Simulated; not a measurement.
Level of theory: DFT PBE, scalar-relativistic, plane waves, PAW. All cells share a 420 eV cutoff and Γ-centred k meshes spaced at most about 0.3 Å⁻¹ (about 0.25 or finer for metals, 2π included). No spin polarisation.

These are static total energies at zero pressure.

Question: Which of these relaxed structures of TaAl2N3 is the lowest in energy?
A.

```
Ta Al N
1.0
     5.00318    0.00000    0.00000
    -2.50159    4.33288    0.00000
     0.00000    0.00000    2.72842
Ta Al N
1 2 3
Direct
  0.00000 0.00000 0.50000
  0.33333 0.66667 0.50000
  0.66667 0.33333 0.50000
  0.33656 0.33656 0.00000
  0.00000 0.66344 0.00000
  0.66344 0.00000 0.00000
```

B.

```
Ta Al N
1.0
     1.45745    0.84146    7.56639
    -1.45745    0.84146    7.56639
     0.00000   -1.68292    7.56639
Ta Al N
1 2 3
Direct
  0.52841 0.52841 0.52841
  0.97481 0.97481 0.97481
  0.41118 0.41118 0.41118
  0.69464 0.69464 0.69464
  0.25943 0.25943 0.25943
  0.13142 0.13142 0.13142
```

Answer: B. The other, A, lies 0.57 eV/atom higher. Forms: B R3m; A P-62m. Counting N atoms around Al and Ta (those within 1.25 times the shortest such distance or 1.15 times the sum of covalent radii): B has Ta 6, Al 6; A has Ta 6, Al 6. Origin: A, invented; B, invented, then shaken at random and relaxed again.

These runs have no spin–orbit coupling, which can matter for Ta. Cells relaxed within their symmetry can be saddle points. Some candidate types were left out of the draw beforehand, so a known form may be missing.
